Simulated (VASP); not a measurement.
# Sn (P6_3/mmc) in VASP: notebook, part 3 of 3

VASP 6.6.1. Earlier steps stand in the parts before.

### Step 4. Single point, PBE

This run uses another cell than the first one: it holds 1 atom, not 4.

INCAR reads:

```
SYSTEM = Sn
ALGO = Fast ; EDIFF = 1E-7
ENCUT = 520 ; GGA = PE
ISIF = 2 ; ISMEAR = 0
LASPH = .True. ; LCHARG = .False.
LREAL = .False. ; LWAVE = .False.
NBANDS = 13 ; NELM = 100
PREC = Accurate ; SIGMA = 0.1
```

KPOINTS reads:

```
k-points
0
Gamma
  20 20 18
  0 0 0
```

POSCAR reads:

```
Sn
1.0
    1.6340446758     -2.8331287717      0.0000000000
    1.6340446758      2.8331287717      0.0000000000
    0.0000000000      0.0000000000      3.0693640760
Sn
1
Direct
    0.0000000000      0.0000000000      0.0000000000
```

Potentials or basis: VASP PAW PBE potentials, release 64 (Sn_d).

Started as:

```sh
> cat potpaw_PBE.64/Sn_d/POTCAR > POTCAR
> mpirun -np 1 vasp_std > vasp.out
```

OUTCAR:

```text
SYSTEM = Sn
   EDIFF = 1E-7
   ENCUT = 520
   GGA = PE
   ISIF = 2
   ISMEAR = 0
   LASPH = .True.
   LREAL = .False.
   NELM = 100
   PREC = Accurate

 ion  position               nearest neighbor table
   1  0.000  0.000  0.000-

  LATTYP: Found a base centered orthorhombic cell.
 ALAT       =     3.2680893516
 B/A-ratio  =     1.7338135326
 C/A-ratio  =     0.9391922147

  Lattice vectors:

 A1 = (   1.6340446758,  -2.8331287717,   0.0000000000)
 A2 = (   1.6340446758,   2.8331287717,   0.0000000000)
 A3 = (   0.0000000000,   0.0000000000,   3.0693640760)

Analysis of symmetry for initial positions (statically):
=====================================================================
 Subroutine PRICEL returns:
 Original cell was already a primitive cell.

 Routine SETGRP: Setting up the symmetry group for a
 base centered orthorhombic supercell.

 Subroutine GETGRP returns: Found  8 space group operations
 (whereof  8 operations were pure point group operations)
 out of a pool of  8 trial point group operations.

The static configuration has the point symmetry D_2h.

Analysis of symmetry for dynamics (positions and initial velocities):
=====================================================================
 Subroutine PRICEL returns:
 Original cell was already a primitive cell.

 Routine SETGRP: Setting up the symmetry group for a
 base centered orthorhombic supercell.

 Subroutine GETGRP returns: Found  8 space group operations
 (whereof  8 operations were pure point group operations)
 out of a pool of  8 trial point group operations.

The dynamic configuration has the point symmetry D_2h.

 Subroutine INISYM returns: Found  8 space group operations
 (whereof  8 operations are pure point group operations),
 and found     1 'primitive' translations

----------------------------------------------------------------------------------------

                                     Primitive cell

  volume of cell :      28.4190

  direct lattice vectors                    reciprocal lattice vectors
     1.634044676 -2.833128772  0.000000000     0.305989186 -0.176483330  0.000000000
     1.634044676  2.833128772  0.000000000     0.305989186  0.176483330  0.000000000
     0.000000000  0.000000000  3.069364076     0.000000000  0.000000000  0.325800386

  length of vectors
     3.270584143  3.270584143  3.069364076     0.353236107  0.353236107  0.325800386

  position of ions in fractional coordinates (direct lattice)
     0.000000000  0.000000000  0.000000000

  ion indices of the primitive-cell ions
   primitive index   ion index
                 1           1

----------------------------------------------------------------------------------------

 KPOINTS: k-points

Automatic generation of k-mesh.
 Grid dimensions read from file:
 generate k-points for:   20   20   18

 Generating k-lattice:

  Cartesian coordinates                     Fractional coordinates (reciprocal lattice)
     0.015299459 -0.008824167  0.000000000     0.050000000  0.000000000  0.000000000
     0.015299459  0.008824167  0.000000000     0.000000000  0.050000000  0.000000000
     0.000000000  0.000000000  0.018100021     0.000000000  0.000000000  0.055555556

  Length of vectors
     0.017661805  0.017661805  0.018100021

  Shift w.r.t. Gamma in fractional coordinates (k-lattice)
     0.000000000  0.000000000  0.000000000

 Subroutine IBZKPT returns following result:
 ===========================================

 Found   1110 irreducible k-points:

 Following reciprocal coordinates:
            Coordinates               Weight
  0.000000  0.000000  0.000000      1.000000
  0.050000 -0.000000  0.000000      4.000000
  0.100000 -0.000000  0.000000      4.000000
  0.150000  0.000000  0.000000      4.000000
  0.200000 -0.000000  0.000000      4.000000
  0.250000 -0.000000  0.000000      4.000000
[... 16 lines left out ...]
 -0.400000  0.050000  0.000000      4.000000
 -0.350000  0.050000  0.000000      4.000000
 [... further k-points ...]
   k-points           NKPTS =   1110   k-points in BZ     NKDIM =   1110   number of bands    NBANDS=     13
   number of dos      NEDOS =    301   number of ions     NIONS =      1
   total plane-waves  NPLWV =  13824
   dimension x,y,z NGX =    24 NGY =   24 NGZ =   24
   dimension x,y,z NGXF=    48 NGYF=   48 NGZF=   48
   ions per type =               1
   NGX,Y,Z   is equivalent  to a cutoff of  12.20, 12.20, 13.00 a.u.
   NGXF,Y,Z  is equivalent  to a cutoff of  24.40, 24.40, 26.00 a.u.
 SYSTEM =  Sn
   PREC   = accura    normal or accurate (medium, high low for compatibility)
   ISTART =      0    job   : 0-new  1-cont  2-samecut
   ICHARG =      2    charge: 1-file 2-atom 10-const
   ISPIN  =      1    spin polarized calculation?
   LNONCOLLINEAR =      F non collinear calculations
   LSORBIT =      F    spin-orbit coupling
   LASPH  =      T    aspherical Exc in radial PAW
   ENCUT  =  520.0 eV  38.22 Ry    6.18 a.u.   6.08  6.08  5.71*2*pi/ulx,y,z
   NELM   =    100;   NELMIN=  2; NELMDL= -5     # of ELM steps
   EDIFF  = 0.1E-06   stopping-criterion for ELM
   LREAL  =      F    real-space projection
   EDIFFG = 0.1E-05   stopping-criterion for IOM
   NSW    =      0    number of steps for IOM
   IBRION =     -1    ionic relax: 0-MD 1-quasi-New 2-CG
   NFREE  =      0    steps in history (QN), initial steepest desc. (CG)
   ISIF   =      2    stress and relaxation
   ISYM   =      2    0-nonsym 1-usesym 2-fastsym
   POTIM  = 0.5000    time-step for ionic-motion
   TEBEG  =    0.0;   TEEND  =   0.0 temperature during run
   PSTRESS=    0.0 pullay stress
   NELECT =      14.0000    total number of electrons
   NUPDOWN=      -1.0000    fix difference up-down
   EMIN   =  10.00;   EMAX   =-10.00  energy-range for DOS
   EFERMI =   0.00;   METHOD = LEGACY
   ISMEAR =     0;   SIGMA  =   0.10  broadening in eV -4-tet -1-fermi 0-gaus
   EFERMI_NEDOS =   21; number of points for ismear=-14 and -15
   IALGO  =     68    algorithm
   IMIX   =      4    mixing-type and parameters
     AMIX     =   0.40;   BMIX     =  1.00
     AMIX_MAG =   1.60;   BMIX_MAG =  1.00
  volume/ion in A,a.u.               =      28.42       191.78
  Fermi-wavevector in a.u.,A,eV,Ry     =   1.292949  2.443319 22.745082  1.671716
  Thomas-Fermi vector in A             =   2.424625
   LORBIT       =      0    0 simple, 1 ext, 2 COOP (PROOUT), +10 PAW based schemes
   GGA     = PE    functional components
   LHFCALC =     F    Hartree Fock is set to
   AEXX    =    0.0000 exact exchange contribution
   IVDW    =     0    specifies the selected vdW correction
   LEPSILON=     F    determine dielectric tensor
   LRPA    =     F    only Hartree local field effects (RPA)
 non-spin polarized calculation
 RMM-DIIS sequential band-by-band and
 Gauss-broadening in eV      SIGMA  =   0.10
  energy-cutoff  :      520.00
  volume of cell :       28.42
 maximum number of plane-waves:       789
   NGX = 13   NGY = 13   NGZ = 11

 number of electron      14.0000005 magnetization

 Free energy of the ion-electron system (eV)
  ---------------------------------------------------
  ext. energy  EPLUGINS =         0.00000000
  ---------------------------------------------------
  free energy    TOTEN  =        -3.80575555 eV

  energy without entropy =       -3.80247585  energy(sigma->0) =       -3.80411570

 E-fermi :   7.4600     XC(G=0): -10.0946

 val. band max:        7.4582378618   @ k =   0.4500   0.2500   0.2778
 cond. band min:       7.4617829337   @ k =   0.3000   0.2500   0.2778
 fundamental gap:      0.0035450719
 Fermi energy:         7.4599663596

 k-point     1 :       0.0000    0.0000    0.0000
  band No.  band energies     occupation
      1     -14.1851      2.00000
      2     -14.0336      2.00000
      3     -14.0324      2.00000
      4     -13.8420      2.00000
      5     -13.8418      2.00000
      6      -3.3718      2.00000
      7      12.6863      0.00000
      8      14.2038      0.00000
      9      14.2191      0.00000
     10      16.0969      0.00000
     11      18.3414      0.00000
     12      19.1220      0.00000
     13      19.1458      0.00000
[... 353 lines left out ...]
 k-point    24 :      -0.3500    0.0500    0.0000
  band No.  band energies     occupation
      1     -14.1420      2.00000
      2     -14.0271      2.00000
      3     -13.8995      2.00000
      4     -13.8961      2.00000
      5     -13.8561      2.00000
      6      -1.3259      2.00000
      7       6.1331      2.00000
      8      10.8736      0.00000
      9      14.7176      0.00000
     10      15.2853      0.00000
     11      17.9057      0.00000
     12      23.3722      0.00000
     13      23.4352      0.00000

 [... further k-points ...]

------------------------ aborting loop because EDIFF is reached ----------------------------------------

  FORCE on cell =-STRESS in cart. coord.  units (eV):
  Direction    XX          YY          ZZ          XY          YZ          ZX
  --------------------------------------------------------------------------------------
  -------------------------------------------------------------------------------------
  Total       -0.0072610     -0.0074015     -0.0055342      0.0000000      0.0000000      0.0000000
  in kB       -0.4093515     -0.4172722     -0.3120009      0.0000000      0.0000000      0.0000000
  external PRESSURE =      -0.3795415 kB  Pullay stress =       0.0000000 kB

 VOLUME and BASIS-vectors are now :
 -----------------------------------------------------------------------------
  energy-cutoff  :      520.00
  volume of cell :       28.42
      direct lattice vectors                 reciprocal lattice vectors
     1.634044676 -2.833128772  0.000000000     0.305989186 -0.176483330  0.000000000
     1.634044676  2.833128772  0.000000000     0.305989186  0.176483330  0.000000000
     0.000000000  0.000000000  3.069364076     0.000000000  0.000000000  0.325800386

 POSITION                                       TOTAL-FORCE (eV/Angst)
 -----------------------------------------------------------------------------------
      0.00000      0.00000      0.00000        -0.000000      0.000000      0.000000
 -----------------------------------------------------------------------------------
    total drift:                                0.000000      0.000000     -0.000000

  FREE ENERGIE OF THE ION-ELECTRON SYSTEM (eV)
  ---------------------------------------------------
  free  energy   TOTEN  =        -3.8057555492 eV

  energy  without entropy=       -3.8024758500  energy(sigma->0) =       -3.80411570
```

OSZICAR:

```text
N       E                     dE             d eps       ncg     rms          rms(c)
DAV:   1     0.815118249638E+02    0.81512E+02   -0.72485E+03 29548   0.159E+03
DAV:   2     0.202732082252E+01   -0.79485E+02   -0.76966E+02 30875   0.339E+02
DAV:   3    -0.368810803831E+01   -0.57154E+01   -0.56946E+01 34242   0.742E+01
DAV:   4    -0.381000858490E+01   -0.12190E+00   -0.12187E+00 34168   0.116E+01
DAV:   5    -0.381425099050E+01   -0.42424E-02   -0.42423E-02 37833   0.211E+00    0.148E+00
RMM:   6    -0.380714621493E+01    0.71048E-02   -0.91268E-03 36614   0.130E+00    0.860E-01
RMM:   7    -0.380570746918E+01    0.14387E-02   -0.77907E-03 36236   0.114E+00    0.106E-01
RMM:   8    -0.380571195125E+01   -0.44821E-05   -0.93808E-04 39489   0.439E-01    0.347E-02
RMM:   9    -0.380575146654E+01   -0.39515E-04   -0.37623E-04 44685   0.188E-01    0.198E-02
RMM:  10    -0.380575374978E+01   -0.22832E-05   -0.46865E-05 39699   0.938E-02    0.232E-03
RMM:  11    -0.380575557369E+01   -0.18239E-05   -0.26084E-05 47863   0.486E-02    0.445E-03
RMM:  12    -0.380575552031E+01    0.53371E-07   -0.17884E-06 43464   0.132E-02    0.112E-03
RMM:  13    -0.380575563609E+01   -0.11577E-06   -0.26249E-07 27892   0.512E-03    0.136E-03
RMM:  14    -0.380575554916E+01    0.86926E-07   -0.61883E-08 20860   0.302E-03
   1 F= -.38057555E+01 E0= -.38041157E+01  d E =-.327970E-02
```

It took 4.8 min on 1 thread of AMD EPYC 7R13 (Zen 3), shared host; peak memory 0.42 GiB.

Results:

```yaml
Free_energy: -3.8058 eV
Pressure: 0.0 GPa
Band_gap_on_the_k_mesh: none (metal or under the smearing width)
```

### Step 5. Single point, PBE

This run uses another cell than the first one: it holds 1 atom, not 4.

INCAR reads:

```
SYSTEM = Sn
PREC = Accurate
ENCUT = 520
EDIFF = 1E-7
ISMEAR = 0
SIGMA = 0.1
LREAL = .FALSE.
LASPH = .TRUE.
NELM = 100
ALGO = Fast
ISIF = 2
LWAVE = .FALSE.
LCHARG = .TRUE.
GGA = PE
LELF = .TRUE.
LVHAR = .TRUE.
NBANDS = 13
```

KPOINTS reads:

```
Automatic mesh
0
G
  20 20 12
  0 0 0
```

POSCAR reads:

```
Sn
1.0
    1.6347218264     -2.8343250117      0.0000000000
    1.6347218264      2.8343250117      0.0000000000
    0.0000000000      0.0000000000      3.0699193340
Sn
1
Direct
    0.0000000000      0.0000000000      0.0000000000
```

Started as:

```sh
> cat potpaw_PBE.64/Sn_d/POTCAR > POTCAR
> mpirun -np 1 vasp_std > vasp.out
```

Run time: 1.9 min. Hardware: 1 thread of Intel Xeon Platinum 8375C at 2.90GHz (Ice Lake), shared host; peak memory 0.36 GiB.

Results (log left out):

| Quantity | Value |
| --- | --- |
| Free energy | -3.8079 eV |
| Pressure | -0.1 GPa |
| Band gap on the k mesh | none (metal or under the smearing width) |

Levels at points of the mesh, in eV from the Fermi level:
```csv
k point,band 5,band 6,band 7,band 8,band 9,band 10
"(0.00, 0.00, 0.00)",-21.29,-10.81,5.24,6.75,6.76,8.65
"(0.50, 0.00, 0.00)",-21.29,-6.91,-4.41,3.24,6.84,8.60
"(0.50, 0.50, 0.00)",-21.29,-6.92,-4.42,3.27,6.86,8.59
"(0.00, 0.00, 0.50)",-21.32,-7.82,-4.65,9.42,9.44,12.41
"(0.50, 0.00, 0.50)",-21.18,-3.61,-2.03,-1.53,3.11,5.69
"(0.50, 0.50, 0.50)",-21.18,-3.62,-2.03,-1.54,3.11,5.71
```

### Step 6. Single point, PBE

This run uses another cell than the first one, of 28.10 Å³/atom, 0.826 times its volume.

INCAR reads:

```
PREC     = Accurate       # precision mode
ENCUT    = 520            # plane-wave cutoff, eV
EDIFF    = 1E-6           # SCF threshold, eV
ISMEAR   = 0              # smearing method
SIGMA    = 0.1            # smearing width, eV
LREAL    = F              # projectors in reciprocal space
LASPH    = T              # aspherical terms in the spheres
NELM     = 100            # most SCF steps
ALGO     = Normal         # electronic algorithm
ISIF     = 2              # what is computed and relaxed
LWAVE    = F              # write WAVECAR
LCHARG   = F              # write CHGCAR
GGA      = PE             # functional
NBANDS   = 36             # bands
```

KPOINTS reads:

```
regular mesh
0
Gamma
  4 4 4
```

POSCAR reads:

```
Sn
1.0
    4.8261900054      0.0000000000      0.0000000000
    0.0000000000      4.8261900054      0.0000000000
    0.0000000000      0.0000000000      4.8261900054
Sn
4
Direct
    0.0031799489      0.0031799489      0.0031799489
    0.4968200511      0.9968200511      0.5031799489
    0.5031799489      0.4968200511      0.9968200511
    0.9968200511      0.5031799489      0.4968200511
```

Potentials or basis: VASP PAW PBE potentials, release 64 (Sn_d).

Started as:

```sh
> cat potpaw_PBE.64/Sn_d/POTCAR > POTCAR
> mpirun -np 1 vasp_std > vasp.out
```

Run time: 31 s. Hardware: 1 thread of AMD EPYC 7R13 (Zen 3), shared host; peak memory 0.18 GiB.

It converged, with:

```
Free energy            : -15.3569 eV
Pressure               : -0.1 GPa
Largest force          : 0.009 eV/Å
Band gap on the k mesh : none (metal or under the smearing width)
```

Forces in eV/Å, atoms in the order of the input:
```
Sn  -0.005 -0.005 -0.005
Sn   0.005  0.005 -0.005
Sn  -0.005  0.005  0.005
Sn   0.005 -0.005  0.005
```

Levels at points of the mesh, in eV from the Fermi level:
```tsv
k point	band 25	band 26	band 27	band 28	band 29	band 30	band 31	band 32
(0.00, 0.00, 0.00)	-3.65	-3.65	-3.65	1.86	1.86	1.86	1.87	1.87
(0.50, 0.00, 0.00)	-1.84	-1.84	-1.83	-1.83	-0.30	-0.30	2.88	2.88
(0.50, 0.50, 0.00)	-0.86	-0.86	-0.82	-0.82	-0.13	-0.13	-0.01	-0.01
(0.50, 0.50, 0.50)	-4.62	-4.62	-4.62	-4.62	5.44	5.44	5.44	5.44
```

### Step 7. Summary

| task | cell | k mesh | cutoff (eV) | gap on the mesh (eV) | pressure (GPa) |
| --- | --- | --- | --- | --- | --- |
| relaxation of cell and atoms | relaxed | 6 × 6 × 4 | 600 | none | 0.0 |
| single point | P6_3/mmc, 38.21 Å³/atom | 6 × 6 × 2 | 520 | none | 33.1 |
| single point | Cmmm, 28.42 Å³/atom | 20 × 20 × 18 | 520 | none | 0.0 |
| single point | Cmmm, 28.45 Å³/atom | 20 × 20 × 12 | 520 | none | -0.1 |
| single point | P2_13, 28.1 Å³/atom | 4 × 4 × 4 | 520 | none | -0.1 |

Alike in all rows: level PBE; potentials or basis VASP PAW PBE potentials, release 64 (Sn_d); no spin polarisation; smearing gaussian 0.1 eV.

Every run on the cell as given and a fine mesh finds a metal.

Caveats: the pressure on the cell as given is tens of GPa (some runs).

Total energies depend on the potentials used, so only differences within one code and one set of settings carry meaning.
